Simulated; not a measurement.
Y: energy less free atoms and pressure against volume scale

All results are calculated. Periodic Kohn-Sham DFT of a crystal at fixed atoms, scaled to volume_scale times the given cell; pressure positive in compression, energy less spherical unpolarised free atoms, largest_vzz the field gradient of largest size among the nuclei.

The cell before it is scaled or strained (space group Fm-3m, No. 225):
```
cell vectors (Å)
   0.0000     2.5319     2.5319
   2.5319     0.0000     2.5319
   2.5319     2.5319     0.0000
atoms (fractions of the cell vectors)
Y   0.00000  0.00000  0.00000
```

Settings of every row: method all-electron LAPW; functional PBE; relativity scalar; k mesh 12x12x12; filling fermi-dirac; smearing width 0.03 eV; basis error target 0.5 meV/atom; nucleus gaussian.

Atom start moment: 0 on all atoms.

Limits: the cell comes from a prototype or a list of computed structures and needn't be the stable phase.

```
row  volume scale  V (Å³/atom)  energy less free atoms (eV/atom)  pressure (GPa)
  1          0.95       30.839                           -4.5494           2.157
  2         0.975        31.65                           -4.5574           1.004
  3             1       32.463                                 ?               ?
  4         1.025       33.273                           -4.5572          -0.964
  5          1.05       34.085                           -4.5502          -1.797
```

Question: what energy less free atoms and pressure should row 3 give?

Worked fit of energy less free atoms. Take u = (V_r/V)^(2/3) − 1 with V_r = 32.462 Å³ an atom, which is twice the finite (Eulerian) strain; such expansions in the strain, on which the Birch-Murnaghan equation of state is built, carry the rest volume and the bulk modulus. The shown rows have u = 0.03478, 0.01703, -0.01632, -0.032. Least squares give energy less free atoms = −4.55979 − 0.0128 × u + 8.958 × u² eV/atom; a straight line predicts inner rows, each left out in turn, worse (root mean square 0.0058 against 1.9e-05 eV/atom). All shown rows lie on it to the printed digit. Its lowest point lies at u = 0.0007, or V = 32.43 Å³ an atom, and the curvature there gives the bulk modulus at fixed shape and fractions, B = (4/9)(1 + u)² E″(u)/V = 39.4 GPa. The withheld row has u = -2e-05, so the fit gives −4.55979 − 0.0128 × (-2e-05) + 8.958 × (-2e-05)² = -4.5598 eV/atom.

The calculation gave -4.5598 eV/atom. The fit meets it to the printed digit.

Worked fit of pressure. Take u = (V_r/V)^(2/3) − 1 with V_r = 32.462 Å³ an atom, which is twice the finite (Eulerian) strain; such expansions in the strain, on which the Birch-Murnaghan equation of state is built, carry the rest volume and the bulk modulus. The shown rows have u = 0.03478, 0.01703, -0.01632, -0.032. Least squares give pressure = −0.0337 + 58.89 × u + 118.05 × u² GPa; a straight line predicts inner rows, each left out in turn, worse (root mean square 0.076 against 0.0015 GPa). The rows lie off it by 0.000, 0.001, -0.001, 0.000. The pressure vanishes at u = 0.0006, or V = 32.43 Å³ an atom, and there the bulk modulus at fixed shape and fractions is B = −V dP/dV = (2/3)(1 + u) dP/du = 39.4 GPa. The withheld row has u = -2e-05, so the fit gives −0.0337 + 58.89 × (-2e-05) + 118.05 × (-2e-05)² = -0.035 GPa.

The calculation gave -0.033 GPa. The fit lies 0.002 GPa (6.1 % of the value, 0.051 % of the column's range) below it; its largest miss of a shown row is 0.001 GPa.

Cost: 5 timed runs behind this took 5.1 to 7.7 s of wall time each (median 5.2 s), on one thread of Arm Neoverse V1. Launch command: `dft run input.yaml --threads 1 --pin off --max-ram 2048MiB --backend cpu --events-out ev --progress --plain --runs-dir out`. The hosts were shared, so the times are rough. The program was a development build.
